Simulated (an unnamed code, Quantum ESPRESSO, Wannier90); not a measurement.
# Ballistic channels from Wannier functions: straight chain of alternating In and Sb, spacing 2.83 Å, part 3 of 5

Aim: a Wannier model and the conductance steps that follow from it, for this wire: straight chain of alternating In and Sb, spacing 2.83 Å.

Quantum ESPRESSO 7.5 and Wannier90 3.1.0; plane-wave DFT, PBEsol, GBRV ultrasoft pseudopotentials; cross-check by the unnamed code with PAW datasets.

So far. Step 2 (Ground state): The run needed 12 iterations to bring the estimated error under 1e-07 Ry.

## (6) Wannier functions and transport

Level of this step: maximally localised Wannier functions and ballistic conductance; plane-wave DFT, PBEsol, GBRV ultrasoft pseudopotentials (Wannier90).

After disentangling and localising, transport_mode = bulk builds principal layers from hoppings within dist_cutoff and counts open channels.

File wan.win:

```
num_wann = 8
num_bands = 28
num_iter = 200
num_print_cycles = 20
conv_tol = 1e-8
conv_window = 5
guiding_centres = true
dis_num_iter = 1500
dis_conv_tol = 1e-8
dis_win_min = -13.4953
dis_win_max = 6.5047
dis_froz_max = -0.9953
search_shells = 120
fermi_energy = -2.4953

transport = true
transport_mode = bulk
one_dim_axis = z
dist_cutoff = 16.85
dist_cutoff_mode = one_dim
tran_win_min = -4.0
tran_win_max = 2.0
tran_energy_step = 0.02

bands_plot = true
bands_num_points = 96
begin kpoint_path
G 0.0 0.0 0.0 Z 0.0 0.0 0.5
end kpoint_path

begin projections
In:s;p
Sb:s;p
end projections

begin unit_cell_cart
ang
  8.0000000000 0.0000000000 0.0000000000
  0.0000000000 8.0000000000 0.0000000000
  0.0000000000 0.0000000000 5.6514000000
end unit_cell_cart

begin atoms_frac
  In 0.0000000000 0.0000000000 0.0000000000
  Sb 0.0000000000 0.0000000000 0.5000000000
end atoms_frac

mp_grid = 1 1 6
begin kpoints
  0.0 0.0 0.0000000000
  0.0 0.0 0.1666666667
  0.0 0.0 0.3333333333
  0.0 0.0 0.5000000000
  0.0 0.0 0.6666666667
  0.0 0.0 0.8333333333
end kpoints
```

On the command line:

```console
$ OMP_NUM_THREADS=1 wannier90.x wan > wan.run.log
```

The program printed:

```text
[banner, memory and clock lines left out]
+---------------------------------------------------+
             |                                                   |
             |                   WANNIER90                       |
             |                                                   |
             +---------------------------------------------------+
             |                                                   |
             |        Welcome to the Maximally-Localized         |
             |        Generalized Wannier Functions code         |
             |                             |
             |                                                   |
             |                                                   |
             |  Wannier90 Developer Group:                       |
             |    Giovanni Pizzi    (EPFL)                       |
             |    Valerio Vitale    (Cambridge)                  |
             |    David Vanderbilt  (Rutgers University)         |
             |    Nicola Marzari    (EPFL)                       |
             |    Ivo Souza         (Universidad del Pais Vasco) |
             |    Arash A. Mostofi  (Imperial College London)    |
             |    Jonathan R. Yates (University of Oxford)       |
             |                                                   |
             |  For the full list of Wannier90 3.x authors,      |
             |  please check the code documentation and the      |
             |  README on the GitHub page of the code            |
             |                                                   |
             |                                                   |
             |                                                   |
             |  [ref] "Wannier90 as a community code:            |
             |        new features and applications",            |
             |        165902 (2020).                             |
             |            |
             |                                                   |
             |  in any publications arising from the use of      |
             |                                                   |
             |  [ref] "Maximally Localized Generalised Wannier   |
             |         Functions for Composite Energy Bands"     |
             |         N. Marzari and D. Vanderbilt              |
             |         Phys. Rev. B 56 12847 (1997)              |
             |                                                   |
             |  [ref] "Maximally Localized Wannier Functions     |
             |         for Entangled Energy Bands"               |
             |         I. Souza, N. Marzari and D. Vanderbilt    |
             |         Phys. Rev. B 65 035109 (2001)             |
             |                                                   |
             |                                                   |
             | Copyright (c) 1996-2020                           |
             |        The Wannier90 Developer Group and          |
             |        individual contributors                    |
             |                                                   |
             |      Release: 3.1.0        5th March    2020      |
             |                                                   |
             | This program is free software; you can            |
             | redistribute it and/or modify it under the terms  |
             | of the GNU General Public License as published by |
             | the Free Software Foundation; either version 2 of |
             | the License, or (at your option) any later version|
             |                                                   |
             | This program is distributed in the hope that it   |
             | will be useful, but WITHOUT ANY WARRANTY; without |
             | even the implied warranty of MERCHANTABILITY or   |
             | FITNESS FOR A PARTICULAR PURPOSE. See the GNU     |
             | General Public License for more details.          |
             |                                                   |
             | You should have received a copy of the GNU General|
             | Public License along with this program; if not,   |
             | write to the Free Software Foundation, Inc.,      |
             | 675 Mass Ave, Cambridge, MA 02139, USA.           |
             |                                                   |
             +---------------------------------------------------+
[date or host left out]
             +---------------------------------------------------+

 ******************************************************************************
 * -> Using CODATA 2006 constant values                                       *
 *    (                      *
 * -> Using Bohr value from CODATA                                            *
 ******************************************************************************

 Running in serial (with parallel executable)

                                    ------
                                    SYSTEM
                                    ------

                              Lattice Vectors (Ang)
                    a_1     8.000000   0.000000   0.000000
                    a_2     0.000000   8.000000   0.000000
                    a_3     0.000000   0.000000   5.651400

                   Unit Cell Volume:     361.68960  (Ang^3)

                        Reciprocal-Space Vectors (Ang^-1)
                    b_1     0.785398   0.000000   0.000000
                    b_2     0.000000   0.785398   0.000000
                    b_3     0.000000   0.000000   1.111793

 *----------------------------------------------------------------------------*
 |   Site       Fractional Coordinate          Cartesian Coordinate (Ang)     |
 +----------------------------------------------------------------------------+
 | In   1   0.00000   0.00000   0.00000   |    0.00000   0.00000   0.00000    |
 | Sb   1   0.00000   0.00000   0.50000   |    0.00000   0.00000   2.82570    |
 *----------------------------------------------------------------------------*
                                ------------
                                K-POINT GRID
                                ------------

             Grid size =  1 x  1 x  6      Total points =    6

 *---------------------------------- MAIN ------------------------------------*
 |  Number of Wannier Functions               :                 8             |
 |  Number of Objective Wannier Functions     :                 8             |
 |  Number of input Bloch states              :                28             |
[...]
O_D=     23.6384987 O_OD=     32.0725389 O_TOT=     72.7737545 <-- SPRD
 Delta: O_D= -0.7071181E+02 O_OD= -0.8265771E+01 O_TOT= -0.7897759E+02 <-- DLTA
 Cycle:     20
[...]
Sum of centres and spreads (  0.001116,  3.918198, 19.757632 )    22.14739929

     20    -0.390E+00     3.8497193213       22.1473992526       0.20  <-- CONV
        O_D=      0.0224839 O_OD=      5.0621986 O_TOT=     22.1473993 <-- SPRD
 Delta: O_D= -0.9981811E-01 O_OD= -0.2901005E+00 O_TOT= -0.3899186E+00 <-- DLTA
 Cycle:     40
[...]
Sum of centres and spreads (  0.011116, -3.285146, 19.784516 )    20.83694238

     40    -0.598E-01     0.9201182348       20.8369423384       0.20  <-- CONV
        O_D=      0.0092285 O_OD=      3.7649971 O_TOT=     20.8369423 <-- SPRD
 Delta: O_D=  0.1759418E-02 O_OD= -0.6160676E-01 O_TOT= -0.5984734E-01 <-- DLTA
 Cycle:     60
[...]
Sum of centres and spreads (  0.053367, -3.482952, 19.778038 )    20.32626918

     60    -0.998E-03     0.1155346361       20.3262691389       0.21  <-- CONV
        O_D=      0.0011491 O_OD=      3.2624032 O_TOT=     20.3262691 <-- SPRD
 Delta: O_D=  0.2512774E-03 O_OD= -0.1249455E-02 O_TOT= -0.9981779E-03 <-- DLTA
 Cycle:     80
[...]
Sum of centres and spreads (  0.192657, -3.483466, 19.778276 )    20.24313802

     80    -0.127E-01     0.5240185091       20.2431379788       0.21  <-- CONV
        O_D=      0.0020301 O_OD=      3.1783910 O_TOT=     20.2431380 <-- SPRD
 Delta: O_D=  0.3527128E-03 O_OD= -0.1309863E-01 O_TOT= -0.1274592E-01 <-- DLTA
 Cycle:    100
[...]
Sum of centres and spreads (  0.142117, -3.485268, 19.778405 )    20.14260379

    100    -0.150E-02     0.1610141927       20.1426037485       0.22  <-- CONV
        O_D=      0.0011787 O_OD=      3.0787083 O_TOT=     20.1426037 <-- SPRD
 Delta: O_D= -0.3893955E-04 O_OD= -0.1464106E-02 O_TOT= -0.1503046E-02 <-- DLTA

 Writing checkpoint file wan.chk... done

 Cycle:    120
[...]
Sum of centres and spreads (  0.113785, -3.487015, 19.778385 )    20.13364954

    120    -0.641E-04     0.0290066351       20.1336494961       0.23  <-- CONV
        O_D=      0.0009501 O_OD=      3.0699826 O_TOT=     20.1336495 <-- SPRD
 Delta: O_D=  0.1288193E-04 O_OD= -0.7701564E-04 O_TOT= -0.6413371E-04 <-- DLTA
 Cycle:    140
[...]
Sum of centres and spreads (  0.110532, -3.485668, 19.778453 )    20.13341090

    140    -0.266E-05     0.0073499387       20.1334108533       0.23  <-- CONV
        O_D=      0.0009001 O_OD=      3.0697939 O_TOT=     20.1334109 <-- SPRD
 Delta: O_D= -0.2126939E-05 O_OD= -0.5319053E-06 O_TOT= -0.2658844E-05 <-- DLTA
 Cycle:    160
[...]
Sum of centres and spreads (  0.111472, -3.484555, 19.778455 )    20.13338116

    160    -0.143E-05     0.0047719483       20.1333811218       0.24  <-- CONV
        O_D=      0.0009004 O_OD=      3.0697639 O_TOT=     20.1333811 <-- SPRD
 Delta: O_D= -0.1388397E-05 O_OD= -0.3959639E-07 O_TOT= -0.1427993E-05 <-- DLTA
 Cycle:    180
[...]
Sum of centres and spreads (  0.114580, -3.483301, 19.778441 )    20.13333275

    180    -0.487E-05     0.0069012084       20.1333327114       0.24  <-- CONV
        O_D=      0.0009104 O_OD=      3.0697055 O_TOT=     20.1333327 <-- SPRD
 Delta: O_D=  0.2842943E-05 O_OD= -0.7708955E-05 O_TOT= -0.4866012E-05 <-- DLTA
 Cycle:    200
[...]
Sum of centres and spreads (  0.118862, -3.482096, 19.778458 )    20.13323397

    200    -0.849E-05     0.0131376802       20.1332339302       0.25  <-- CONV
        O_D=      0.0008954 O_OD=      3.0696218 O_TOT=     20.1332339 <-- SPRD
 Delta: O_D= -0.5098597E-05 O_OD= -0.3394384E-05 O_TOT= -0.8492982E-05 <-- DLTA

 Writing checkpoint file wan.chk... done

 Final State
  WF centre and spread    1  ( -0.399680, -0.733535, -0.000227 )     2.30620274
  WF centre and spread    2  ( -0.000873, -3.756763,  8.475644 )     4.05699163
  WF centre and spread    3  (  0.865351, -0.014094, -0.000454 )     2.30622815
  WF centre and spread    4  ( -0.357240,  0.764673,  0.000721 )     2.31657860
  WF centre and spread    5  ( -0.011813, -0.233579,  2.074704 )     2.51910542
  WF centre and spread    6  ( -0.010699, -0.234017,  3.576530 )     2.51887580
  WF centre and spread    7  (  0.035877, -0.000071,  2.825540 )     2.19759183
  WF centre and spread    8  ( -0.002062,  0.725289,  2.826000 )     1.91165980
  Sum of centres and spreads (  0.118862, -3.482096, 19.778458 )    20.13323397

         Spreads (Ang^2)       Omega I      =    17.062716784
        ================       Omega D      =     0.000895366
                               Omega OD     =     3.069621780
    Final Spread (Ang^2)       Omega Total  =    20.133233930

 Writing checkpoint file wan.chk... done

 *---------------------------------------------------------------------------*
 |                               PLOTTING                                    |
 *---------------------------------------------------------------------------*

 Translated centres
    translation centre in fractional coordinate:  0.000000  0.000000  0.250000
  WF centre     1  ( -0.399680, -0.733535, -0.000227 )
  WF centre     2  ( -0.000873, -3.756763,  2.824244 )
  WF centre     3  (  0.865351, -0.014094, -0.000454 )
  WF centre     4  ( -0.357240,  0.764673,  0.000721 )
  WF centre     5  ( -0.011813, -0.233579,  2.074704 )
  WF centre     6  ( -0.010699, -0.234017,  3.576530 )
  WF centre     7  (  0.035877, -0.000071,  2.825540 )
  WF centre     8  ( -0.002062,  0.725289,  2.826000 )

 Calculating interpolated band-structure

 *---------------------------------------------------------------------------*
 |                              TRANSPORT                                    |
 *---------------------------------------------------------------------------*

 Calculation of Quantum Conductance and DoS: bulk mode

 Maximum imaginary part of the real-space Hamiltonian:     0.046728

     Maximum real part of the real-space Hamiltonian at each lattice point
            Lattice point R           Max |H_ij(R)|
                  -4                     0.000000
                  -3                     0.050658
                  -2                     0.094240
                  -1                     1.301597
                   0                     6.379812
                   1                     1.301597
                   2                     0.094240
                   3                     0.050658
                   4                     0.000000

 Number of unit cells inside the principal layer:     3
 Number of Wannier Functions inside the principal layer:    24

 Calculating quantum conductance and density of states... done

 All done: wannier90 exiting
[key lines of the parts left out:]
|  Fermi energy (eV)                         :            -2.495             |
```

This step gave:

| Quantity | Value |
| --- | --- |
| lead channels at the Fermi level, one spin | 3.000 |
| total spread | 20.13 Å² |
| gauge-invariant spread | 17.06 Å² |
| largest misfit to plane-wave levels between mesh points, inside the frozen window | 0.1354 eV |

Per spin. Table of quantum conductance of the perfect wire, open channels by energy, zero at the Fermi level:

energy (eV), quantum conductance of the perfect wire, open channels and a bar:
```
   -4.000       1.00 ##########
   -3.800       1.00 ##########
   -3.600       1.00 ##########
   -3.400       1.00 ##########
   -3.200       1.00 ##########
   -3.000       1.00 ##########
   -2.800       1.00 ##########
   -2.600       0.00 
   -2.400       0.00 
   -2.200       1.00 ##########
   -2.000       1.00 ##########
   -1.800       1.00 ##########
   -1.600       1.00 ##########
   -1.400       1.00 ##########
   -1.200       1.00 ##########
   -1.020       1.00 ##########
   -0.800       1.00 ##########
   -0.600       1.00 ##########
   -0.400       3.00 ##############################
   -0.200       3.00 ##############################
    0.000       3.00 ##############################
    0.200       1.00 ##########
    0.400       1.00 ##########
    0.600       1.00 ##########
    0.800       1.00 ##########
    1.000       1.00 ##########
    1.200       1.00 ##########
    1.400       1.00 ##########
    1.600       1.00 ##########
    1.800       3.00 ##############################
    2.000       3.00 ##############################
```

Wannier functions:

```tsv
no.	x (Å)	y (Å)	z (Å)	spread (Å²)
1	-0.3997	-0.7335	-2.27e-4	2.306
2	-8.73e-4	-3.757	8.476	4.057
3	0.8654	-0.01409	-4.54e-4	2.306
4	-0.3572	0.7647	7.21e-4	2.317
5	-0.01181	-0.2336	2.075	2.519
6	-0.0107	-0.234	3.577	2.519
7	0.03588	-7.10e-5	2.826	2.198
8	-0.002062	0.7253	2.826	1.912
```

Electronic bands along the path, in eV, zero at the Fermi level; # counts the bands kept:

```tsv
point	#1	#2	#3	#4	#5	#6	#7	#8
Γ	-8.48	-2.66	-2.31	-0.57	-0.57	3.52	3.54	4.30
halfway	-8.39	-4.46	-0.31	-0.31	0.26	2.60	2.69	4.76
Z	-8.27	-5.27	0.09	0.09	1.72	1.77	3.47	5.14
```

The electronic bands as a text plot (rows in eV, shown from -8.0 to 4.3 only):

```
    4.0 |*
    3.5 |***************                                    *****
    3.0 |             **************                   *****
    2.5 |                         ************     ****
    2.0 |                                   *********************
    1.5 |                                   ****             ****
    1.0 |                                ***
    0.5 |                            ****
   -0.1 |                      **********************************
   -0.6 |****************************
   -1.1 |           ******
   -1.6 |      *****
   -2.1 |******
   -2.6 |****
   -3.1 |    ******
   -3.6 |          ********
   -4.2 |                  *********
   -4.7 |                           ***********
   -5.2 |                                      ******************
   -5.7 |
   -6.2 |
   -6.7 |
   -7.2 |
   -7.7 |
         Γ                                                      Z
```

Bands and channels are those of the Wannier model: bands that were not projected, and all outside the frozen window, are missing or only approximate.

At least 1 of the functions sits far from every atom, off the bonds: the outer window has let in states of the vacuum, so the basis is not the atomic one that was projected.

## (7) Neighbour list from wannier90 -pp, with dis_num_iter = 10

How much does a setting matter? One run is repeated with a change.

wan_w.win is the input of step 6 with these lines changed:

```diff
@@ -7,3 +7,3 @@
 guiding_centres = true
-dis_num_iter = 1500
+dis_num_iter = 10
 dis_conv_tol = 1e-8
```

On the command line:

```console
$ OMP_NUM_THREADS=1 wannier90.x -pp wan_w > wan_w.pp.log
```

## (8) Overlaps and projections

The follow-up step for that run.

File wan_w.p2w.in:

```
&inputpp
  prefix = 'nscf'
  outdir = './out'
  seedname = 'wan_w'
  write_mmn = .true.
  write_amn = .true.
  write_unk = .false.
/
```

On the command line:

```console
$ OMP_NUM_THREADS=1 mpirun -n 2 pw2wannier90.x -in wan_w.p2w.in > wan_w.p2w.out
```

(Part 3 of 5 ends here.)

[Logs are printed without paths, hosts, clocks, repeated set-up lines and the standing remarks that a program may print on its own settings, such as how far it seeks lower states.]

[Hosts, paths, dates, database ids (printed as entryN), source tags and the programs' standing remarks are cut or masked in the printed files.]

[Maps of the electrostatic potential energy from the unnamed code leave out the sawtooth potential of an applied field or a dipole correction, so their vacuum need not be flat; planar profiles and work functions include it.]
